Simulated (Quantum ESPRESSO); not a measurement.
# GaAs (F-43m): modes at Γ and the response to a field, part 2 of 4

Which modes does GaAs (F-43m) have at the zone centre?

Quantum ESPRESSO 7.5; DFT LDA, scalar-relativistic, plane waves, GBRV ultrasoft pseudopotentials.

So far. Step 2 (A first look): A gap of 0.29 eV on this mesh is too small to trust, so smearing is kept; the start stands at -2.2 GPa. Step 4 (Self-consistent run for the response): The cell stands at -0.031 GPa, close enough for phonons.

### Step 6. Zone-centre response

At q = 0 one unit cell holds all displacements; symmetry groups them into irreducible representations that are solved one by one. The response to a field gives ε∞ and the Born charges, which polar modes need.

The input, ph.in:

```
phonons
 &inputph
    prefix='x',
    outdir='./tmp',
    fildyn='g.dyn',
    tr2_ph=1.0d-18,
    epsil=.true.,
 /
0.000000000000 0.000000000000 0.000000000000
```

Launch:

```
OMP_NUM_THREADS=1 mpirun -n 4 ph.x -nk 4 -in ph.in > ph.out
```

The program printed:

```text
[banners, grids, parts of the stress and lines that vanish by symmetry left out]
[banner, memory and clock lines left out]
Program PHONON v.7.5

     ./tmp/x.save/

     IMPORTANT: XC functional enforced from input :
     Exchange-correlation= PZ
                           (   1   1   0   0   0   0   0)
     Any further DFT definition will be discarded
     Please, verify this is what you really want

     G-vector sticks info

     Reading collected, re-writing distributed wavefunctions in ./tmp/

     Number and degeneracy of irreps per q-point
       N         xq(1)         xq(2)         xq(3)   N irreps
       1   0.000000000   0.000000000   0.000000000       2
        3   3

     Calculation of q =    0.0000000   0.0000000   0.0000000

     phonons

     bravais-lattice index     =            2
     lattice parameter (alat)  =      10.6006  a.u.
     unit-cell volume          =     297.8081 (a.u.)^3
     number of atoms/cell      =            2
     number of atomic types    =            2
     kinetic-energy cut-off    =      50.0000  Ry
     charge density cut-off    =     400.0000  Ry
     convergence threshold     =      1.0E-18
     beta                      =       0.7000
     number of iterations used =            4
     Exchange-correlation= PZ
                           (   1   1   0   0   0   0   0)

     celldm(1)=   10.60064  celldm(2)=    0.00000  celldm(3)=    0.00000
     celldm(4)=    0.00000  celldm(5)=    0.00000  celldm(6)=    0.00000

     crystal axes: (cart. coord. in units of alat)
               a(1) = ( -0.5000  0.0000  0.5000 )
               a(2) = (  0.0000  0.5000  0.5000 )
               a(3) = ( -0.5000  0.5000  0.0000 )

     reciprocal axes: (cart. coord. in units 2 pi/alat)
               b(1) = ( -1.0000 -1.0000  1.0000 )
               b(2) = (  1.0000  1.0000  1.0000 )
               b(3) = ( -1.0000  1.0000 -1.0000 )

     Atoms inside the unit cell:

     Cartesian axes

     site n.  atom      mass           positions (alat units)
        1  Ga     69.7230   tau(    1) = (    0.00000    0.00000    0.00000  )
        2  As     74.9216   tau(    2) = (   -0.25000    0.25000    0.25000  )

     Computing dynamical matrix for
                    q = (   0.0000000   0.0000000   0.0000000 )

     25 Sym.Ops. (with q -> -q+G )

     G cutoff = 1138.5827  (  39957 G-vectors)     FFT grid: ( 48, 48, 48)
     G cutoff =  569.2914  (  14211 G-vectors)  smooth grid: ( 36, 36, 36)
     number of k points=    47
                       cart. coord. in units 2pi/alat
        k(    1) = (   0.0000000   0.0000000   0.0000000), wk =   0.0020000
        k(    2) = (  -0.1000000   0.1000000  -0.1000000), wk =   0.0160000
        k(    3) = (  -0.2000000   0.2000000  -0.2000000), wk =   0.0160000
        [... further k-points left out ...]

     PseudoPot. # 1 for Ga read from file:
     ./pseudo/Ga.upf
     Pseudo is Ultrasoft + core correction, Zval = 19.0
     Using radial grid of  871 points,  6 beta functions with:
                l(1) =   0
                l(2) =   0
                l(3) =   1
                l(4) =   1
                l(5) =   2
                l(6) =   2
     Q(r) pseudized with  8 coefficients,  rinner =    1.250   1.250   1.250
                                                       1.250   1.250

     PseudoPot. # 2 for As read from file:
     ./pseudo/As.upf
     Pseudo is Ultrasoft + core correction, Zval =  5.0
     Using radial grid of  875 points,  6 beta functions with:
                l(1) =   0
                l(2) =   0
                l(3) =   1
                l(4) =   1
                l(5) =   2
                l(6) =   2
     Q(r) pseudized with  8 coefficients,  rinner =    1.300   1.300   1.300
                                                       1.300   1.300

     Mode symmetry, T_d (-43m)  point group:

     Electric field:
     Dielectric constant
     Born effective charges as d Force / d E

     Atomic displacements:
     There are    2 irreducible representations

     Representation     1      3 modes -  To be done

     Representation     2      3 modes -  To be done

     Alpha used in Ewald sum =   2.8000

     Electric Fields Calculation

      iter #   1   av.it.:   8.6
      thresh= 1.000E-02 alpha_mix =  0.700 |ddv_scf|^2 =  4.752E-08

      iter #   2   av.it.:  20.7
      thresh= 2.180E-05 alpha_mix =  0.700 |ddv_scf|^2 =  1.735E-09

      iter #   3   av.it.:  19.8
      thresh= 4.165E-06 alpha_mix =  0.700 |ddv_scf|^2 =  4.773E-11

      iter #   4   av.it.:  21.1
      thresh= 6.909E-07 alpha_mix =  0.700 |ddv_scf|^2 =  6.418E-13

      iter #   5   av.it.:  20.4
      thresh= 8.012E-08 alpha_mix =  0.700 |ddv_scf|^2 =  1.816E-15

      iter #   6   av.it.:  21.0
      thresh= 4.261E-09 alpha_mix =  0.700 |ddv_scf|^2 =  6.425E-17

      iter #   7   av.it.:  21.3
      thresh= 8.016E-10 alpha_mix =  0.700 |ddv_scf|^2 =  2.648E-18

      iter #   8   av.it.:  22.0
      thresh= 1.627E-10 alpha_mix =  0.700 |ddv_scf|^2 =  1.339E-20

     End of electric fields calculation

          Dielectric constant in cartesian axis

          (      23.292261422       0.000000000      -0.000000000 )
          (      -0.000000000      23.292261422      -0.000000000 )
          (      -0.000000000      -0.000000000      23.292261422 )

          Effective charges (d Force / dE) in cartesian axis without acoustic sum rule applied (asr)

           atom    1  Ga    Mean Z*:        2.07016
      Ex  (        2.07016       -0.00000        0.00000 )
      Ey  (       -0.00000        2.07016       -0.00000 )
      Ez  (        0.00000       -0.00000        2.07016 )
           atom    2  As    Mean Z*:       -2.19432
      Ex  (       -2.19432       -0.00000        0.00000 )
      Ey  (       -0.00000       -2.19432        0.00000 )
      Ez  (        0.00000        0.00000       -2.19432 )

          Effective charges Sum: Mean:       -0.12416
             -0.12416       -0.00000        0.00000
             -0.00000       -0.12416        0.00000
              0.00000       -0.00000       -0.12416

          Effective charges (d Force / dE) in cartesian axis with asr applied:
           atom    1  Ga    Mean Z*:        2.13224
      E*x (        2.13224       -0.00000        0.00000 )
      E*y (       -0.00000        2.13224       -0.00000 )
      E*z (       -0.00000       -0.00000        2.13224 )
           atom    2  As    Mean Z*:       -2.13224
      E*x (       -2.13224        0.00000       -0.00000 )
      E*y (        0.00000       -2.13224        0.00000 )
      E*z (        0.00000        0.00000       -2.13224 )

     Representation #   1 modes #   1   2   3

     Self-consistent Calculation

      iter #   1   av.it.:   7.5
      thresh= 1.000E-02 alpha_mix =  0.700 |ddv_scf|^2 =  2.623E-08

      iter #   2   av.it.:  20.7
      thresh= 1.619E-05 alpha_mix =  0.700 |ddv_scf|^2 =  1.355E-09

      iter #   3   av.it.:  20.3
      thresh= 3.681E-06 alpha_mix =  0.700 |ddv_scf|^2 =  4.229E-11

      iter #   4   av.it.:  20.2
      thresh= 6.503E-07 alpha_mix =  0.700 |ddv_scf|^2 =  5.174E-13

      iter #   5   av.it.:  21.6
      thresh= 7.193E-08 alpha_mix =  0.700 |ddv_scf|^2 =  3.410E-15

      iter #   6   av.it.:  21.5
      thresh= 5.839E-09 alpha_mix =  0.700 |ddv_scf|^2 =  1.134E-16

[...]
End of self-consistent calculation

     Convergence has been achieved

     Representation #   2 modes #   4   5   6

     Self-consistent Calculation

[...]
iter #   3   av.it.:  21.9
      thresh= 3.317E-05 alpha_mix =  0.700 |ddv_scf|^2 =  2.234E-09

      iter #   4   av.it.:  22.2
      thresh= 4.727E-06 alpha_mix =  0.700 |ddv_scf|^2 =  6.397E-12

      iter #   5   av.it.:  21.5
      thresh= 2.529E-07 alpha_mix =  0.700 |ddv_scf|^2 =  1.550E-13

      iter #   6   av.it.:  21.4
      thresh= 3.937E-08 alpha_mix =  0.700 |ddv_scf|^2 =  8.302E-15

      iter #   7   av.it.:  21.7
      thresh= 9.111E-09 alpha_mix =  0.700 |ddv_scf|^2 =  2.864E-16

      iter #   8   av.it.:  21.8
      thresh= 1.692E-09 alpha_mix =  0.700 |ddv_scf|^2 =  2.337E-18

      iter #   9   av.it.:  22.7
      thresh= 1.529E-10 alpha_mix =  0.700 |ddv_scf|^2 =  2.155E-20

     End of self-consistent calculation

     Convergence has been achieved

     Number of q in the star =    1
     List of q in the star:
          1   0.000000000   0.000000000   0.000000000

          Dielectric constant in cartesian axis

          (      23.292261422       0.000000000      -0.000000000 )
          (      -0.000000000      23.292261422      -0.000000000 )
          (      -0.000000000      -0.000000000      23.292261422 )

          Effective charges (d Force / dE) in cartesian axis without acoustic sum rule applied (asr)

           atom    1  Ga    Mean Z*:        2.07016
      Ex  (        2.07016       -0.00000        0.00000 )
      Ey  (       -0.00000        2.07016       -0.00000 )
      Ez  (        0.00000       -0.00000        2.07016 )
           atom    2  As    Mean Z*:       -2.19432
      Ex  (       -2.19432       -0.00000        0.00000 )
      Ey  (       -0.00000       -2.19432        0.00000 )
      Ez  (        0.00000        0.00000       -2.19432 )

          Effective charges Sum: Mean:       -0.12416
             -0.12416       -0.00000        0.00000
             -0.00000       -0.12416        0.00000
              0.00000       -0.00000       -0.12416

          Effective charges (d Force / dE) in cartesian axis with asr applied:
           atom    1  Ga    Mean Z*:        2.13224
      E*x (        2.13224       -0.00000        0.00000 )
      E*y (       -0.00000        2.13224       -0.00000 )
      E*z (       -0.00000       -0.00000        2.13224 )
           atom    2  As    Mean Z*:       -2.13224
      E*x (       -2.13224        0.00000       -0.00000 )
      E*y (        0.00000       -2.13224        0.00000 )
      E*z (        0.00000        0.00000       -2.13224 )

     Diagonalizing the dynamical matrix

     q = (    0.000000000   0.000000000   0.000000000 )

 **************************************************************************
     freq (    1) =      -0.219684 [THz] =      -7.327885 [cm-1]
     freq (    2) =      -0.219684 [THz] =      -7.327885 [cm-1]
     freq (    3) =      -0.219684 [THz] =      -7.327885 [cm-1]
     freq (    4) =       8.091319 [THz] =     269.897362 [cm-1]
     freq (    5) =       8.091319 [THz] =     269.897362 [cm-1]
     freq (    6) =       8.091319 [THz] =     269.897362 [cm-1]
 **************************************************************************

     Mode symmetry, T_d (-43m)  point group:

     freq (   1-   3) =         -7.3  [cm-1]   --> T_2  G_15 P_4   I+R
     freq (   4-   6) =        269.9  [cm-1]   --> T_2  G_15 P_4   I+R
```

Elapsed: 3.8 min, on 4 MPI ranks of Arm Neoverse V2, shared host; 15 min of CPU time.

Numbers from this step:

```yaml
miss_of_the_charge_sum_rule: 0.1242 e
largest_acoustic_frequency_at_the_zone_centre_before_the_sum_rule: -7.33 cm⁻¹
highest_optical_zone_centre_mode_no_lo_to_term: 269.9 cm⁻¹
lowest_optical_zone_centre_mode: 269.9 cm⁻¹
mean_high_frequency_dielectric_constant: 23.29
largest_born_charge_in_size_third_of_the_trace: 2.194 e
```

Born charge (rows field, columns displacement), before the sum rule (e), principal values of the symmetric part by kind of site:

| atom | atoms with these values | low | middle | high | mean |
| --- | --- | --- | --- | --- | --- |
| Ga1 | 1 | 2.07 | 2.07 | 2.07 | 2.07 |
| As2 | 1 | -2.19 | -2.19 | -2.19 | -2.19 |

In full for As2:

```
-2.19  0.00  0.00
 0.00 -2.19  0.00
 0.00  0.00 -2.19
```

High-frequency dielectric tensor:

```
23.29  0.00  0.00
 0.00 23.29  0.00
 0.00  0.00 23.29
```

The acoustic modes at Γ come out as far as 7.3 cm⁻¹ from zero, where they should vanish, a small numerical error; the Born charges miss their sum rule by 0.12 e, too much: mesh or cutoff is short for the field response.

### Step 7. Zone-centre analysis

A rigid shift of the crystal must cost nothing, but grids and finite bases break this; the acoustic sum rule is imposed before the matrix is diagonalised again. With Born charges the intensities follow, and the static dielectric tensor.

The input, dynmat.in:

```
 &input
    fildyn='g.dyn',
    asr='simple',
    fileig='dynmat.eig',
    lperm=.true.,
 /
```

Launch:

```
dynmat.x -in dynmat.in > dynmat.out
```

The program printed:

```text
[banner, memory and clock lines left out]
Program DYNMAT v.7.5

     Reading Dynamical Matrix from file g.dyn
     ...Force constants read
     ...epsilon and Z* read
     A direction for q was not specified:TO-LO splitting will be absent

     Polarizability (A^3 units)
     multiply by 0.118613 for Clausius-Mossotti correction
        78.286011   -0.000000   -0.000000
         0.000000   78.286011   -0.000000
        -0.000000   -0.000000   78.286011

     IR activities are in (D/A)^2/amu units

# mode   [cm-1]    [THz]      IR
    1     -0.00   -0.0000    0.0000
    2     -0.00   -0.0000    0.0000
    3     -0.00   -0.0000    0.0000
    4    270.00    8.0944    2.9044
    5    270.00    8.0944    2.9044
    6    270.00    8.0944    2.9044

Electronic dielectric permittivity tensor (relative, adimensional)
        23.292261   -0.000000   -0.000000
         0.000000   23.292261   -0.000000
        -0.000000   -0.000000   23.292261

 ... with zone-center polar mode contributions
        25.217785    0.000000    0.000000
         0.000000   25.217785    0.000000
         0.000000    0.000000   25.217785
```

The job ended after 0.51 s (1 thread).

Numbers from this step:

```yaml
highest_optical_zone_centre_mode_no_lo_to_term: 270 cm⁻¹
lowest_optical_zone_centre_mode: 270 cm⁻¹
mean_static_dielectric_constant: 25.22
```

Unit eigenvectors of the mass-weighted matrix after the sum rule; no LO-TO term. Modes at Γ, with each element's share of the kinetic energy:

| mode | frequency (cm⁻¹) | symmetry | Ga % | As % |
| --- | --- | --- | --- | --- |
| 1 | 0.0 | acoustic | 48 | 52 |
| 2 | 0.0 | acoustic | 48 | 52 |
| 3 | 0.0 | acoustic | 48 | 52 |
| 4 | 270.0 | T2 | 52 | 48 |
| 5 | 270.0 | T2 | 52 | 48 |
| 6 | 270.0 | T2 | 52 | 48 |

Displacements in mode 5 (270.0 cm⁻¹), the largest set to 1:
```
Ga1  0.00  0.00  1.00
As2  0.00  0.00 -0.93
```

Degenerate modes summed, no LO-TO term. Lines of the infrared spectrum (strongest = 100):

| position (cm⁻¹) | lines merged | label | IR intensity, relative |
| --- | --- | --- | --- |
| 270 | 3 | T2 | 100 |

Static dielectric tensor (ions relaxed, fixed cell):

```
25.22  0.00  0.00
 0.00 25.22  0.00
 0.00  0.00 25.22
```

The rule moves no optical mode by more than 0.2 cm⁻¹.

### Step 8. The LO-TO splitting (1 0 0)

A longitudinal polar mode sets up a macroscopic field that stiffens it; the term hangs on the direction from which q goes to zero.

The input, dynmat.in:

```
 &input
    fildyn='g.dyn',
    asr='simple',
    fileig='dynmat.eig',
    q(1)=1.0,
    q(2)=0.0,
    q(3)=0.0,
 /
```

Launch:

```
dynmat.x -in dynmat.in > dynmat.out
```

The program printed:

```text
[banner, memory and clock lines left out]
Program DYNMAT v.7.5

     Reading Dynamical Matrix from file g.dyn
     ...Force constants read
     ...epsilon and Z* read

     Polarizability (A^3 units)
     multiply by 0.118613 for Clausius-Mossotti correction
        78.286011   -0.000000   -0.000000
         0.000000   78.286011   -0.000000
        -0.000000   -0.000000   78.286011

     IR activities are in (D/A)^2/amu units

# mode   [cm-1]    [THz]      IR
    1     -0.00   -0.0000    0.0000
    2     -0.00   -0.0000    0.0000
    3      0.00    0.0000    0.0000
    4    270.00    8.0944    2.9044
    5    270.00    8.0944    2.9044
    6    280.94    8.4223    2.9044
```

The job ended after 0.51 s (1 thread).

Read from the output:

* highest mode moved by the LO-TO term: 280.9 cm⁻¹

Zone-centre frequencies as printed; negative means imaginary. Modes:

| mode | frequency (cm⁻¹) |
| --- | --- |
| 1 | 0 |
| 2 | 0 |
| 3 | 0 |
| 4 | 270 |
| 5 | 270 |
| 6 | 280.9 |

The field moves one mode, from 270 to 281 cm⁻¹; the others stay.

### Step 9. Self-consistent run for the response, volume × 0.94

The input, scf.in:

```
 &control
    calculation='scf',
    prefix='x',
    outdir='./tmp',
    pseudo_dir='./pseudo',
    tprnfor=.true.,
    tstress=.true.,
 /
 &system
    ibrav=2,
    celldm(1)=10.38424159,
    nat=2,
    ntyp=2,
    ecutwfc=50.0,
    ecutrho=400.0,
    occupations='fixed',
    nbnd=14,
 /
 &electrons
    conv_thr=1.0d-12,
    mixing_beta=0.7,
    electron_maxstep=100,
 /
ATOMIC_SPECIES
 Ga     69.7230  Ga.upf
 As     74.9216  As.upf
ATOMIC_POSITIONS crystal
 Ga     0.000000000   0.000000000   0.000000000
 As     0.250000000   0.250000000   0.250000000
K_POINTS automatic
 10 10 10 0 0 0
```

Launch:

```
OMP_NUM_THREADS=1 mpirun -n 4 pw.x -nk 4 -in scf.in > scf.out
```

The program printed:

```text
[banners, grids, parts of the stress and lines that vanish by symmetry left out]
[banner, memory and clock lines left out]
Program PWSCF v.7.5

[...]
kinetic-energy cutoff     =      50.0000  Ry
     charge density cutoff     =     400.0000  Ry
     scf convergence threshold =      1.0E-12
[...]
Exchange-correlation= SLA  PZ   NOGX NOGC
                           (   1   1   0   0   0   0   0)
[...]
24 Sym. Ops. (no inversion) found
[...]
number of k points=    47
[...]
End of self-consistent calculation
[...]
highest occupied, lowest unoccupied level (ev):     8.1079    9.0538
!    total energy              =    -454.82399250 Ry
[...]
convergence has been achieved in  15 iterations
[...]
atom    1 type  1   force =     0.00000000    0.00000000    0.00000000
     atom    2 type  2   force =     0.00000000    0.00000000    0.00000000
     Total force =     0.000000     Total SCF correction =     0.000000
[...]
total   stress  (Ry/bohr**3)                   (kbar)     P=       53.01
[...]
XML data file, charge density, pseudopotentials, collected wavefunctions
```

Wall time 11 s (4 MPI ranks); 42 s of CPU time.

Numbers from this step:

```yaml
volume_per_atom: 20.74 Å³
pressure: 5.301 GPa
gap_on_the_k_mesh: 0.9459 eV
```

(Continued in part 3 of 4.)

[Host names and launcher messages were left out of these logs when they were recorded.]

[Logs are printed without paths, hosts, clocks, repeated set-up lines and the standing remarks that a program may print on its own settings, such as how far it seeks lower states.]

[Hosts, paths, dates, database ids (printed as entryN), source tags and the programs' standing remarks are cut or masked in the printed files.]
